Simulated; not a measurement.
Free-standing sheet of Ta2CF2 (a trial structure of the M2XT2 hcp type), relaxed with PBE+D3(BJ):

```
Ta C F
1.0
     2.97823    0.00000    0.00000
    -1.48912    2.57923    0.00000
     0.00000    0.00000   34.00000
Ta C F
2 1 2
Cartesian
  0.0000 1.7195 18.3510
  1.4891 0.8597 15.6490
  0.0000 0.0000 17.0000
  0.0000 0.0000 19.7950
  0.0000 0.0000 14.2050
```

The first numbers come from DFT PBE+D3(BJ), scalar-relativistic, plane waves, PAW. Settings: cutoff 420 eV, Γ-centred mesh 15×15×1 on the computed 5-atom cell, Gaussian smearing of 0.10 eV; no spin polarisation. No periodic images along c.

```yaml
Band_gap_on_the_sampled_k_points: none (metal or semimetal)
Work_function: 3.80 eV
```

Q: What does PBE+D3(BJ) with spin-orbit coupling give at the same atoms (15×15×1 mesh, 420 eV)?

A: Band gap on the sampled k points none (metal or semimetal); work function 3.79 eV.

Wall time of the runs with 5 atoms in the input: PBE+D3(BJ) cell relaxation, 54 s; PBE+D3(BJ) single point with spin-orbit coupling, 2.4 min. They ran on one thread (processor not recorded). This isn't a like-for-like benchmark. The program was a development build.
